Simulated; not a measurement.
A crystal relaxed with r2SCAN has space group P3m1 (No. 156) and a = 3.415 Å, c = 8.423 Å.

| atom | site | x | y | z |
| --- | --- | --- | --- | --- |
| Ga | 1a | 0.0000 | 0.0000 | 0.0031 |
| In | 1c | 0.6667 | 0.3333 | 0.6758 |
| In | 1b | 0.3333 | 0.6667 | 0.3253 |
| Xx | 1c | 0.6667 | 0.3333 | 0.9342 |
| Xx | 1b | 0.3333 | 0.6667 | 0.5802 |
| Xx | 1a | 0.0000 | 0.0000 | 0.2313 |

r2SCAN gives a direct gap of 0.25 eV at Γ. The HSE06 gap is direct at Γ: 0.93 eV. With PBE the gap closes, the bands meeting at Γ. Meshes: r2SCAN 12×12×4, HSE06 6×6×2, PBE 12×12×4.

Question: Which element is Xx?
A. Sb
B. As
C. N
D. Bi

Answer: C. Xx is N: In₂GaN₃, ordered on the zincblende lattice (P3m1) with 6 atoms a cell. Ga is surrounded by 4 N at 1.92–2.06 Å; In is surrounded by 4 N at 2.13–2.18 Å; In is surrounded by 4 N at 2.12–2.15 Å; N is surrounded by 3 Ga at 2.06 Å and 1 In at 2.18 Å; N is surrounded by 4 In at 2.13–2.15 Å; N is surrounded by 1 Ga at 1.92 Å and 3 In at 2.12 Å.

Spin-unpolarised throughout. Whether this structure exists isn't addressed.

Spin-orbit coupling is left out, which matters wherever the heavy atoms make up the band edges.

The meshes of the hybrids are coarse, so their gaps aren't converged to the digits shown.

Wall times with 6 atoms in the input: PBE band structure, 6 s; r2SCAN single point, 12 s; PBE relaxation, 38 s; r2SCAN relaxation, 42 s; HSE06 single point, 46 s. They ran on 4 threads of Arm Neoverse V2. The times give a sense of scale, and aren't a controlled comparison. The hosts were shared, and the program was a development build.
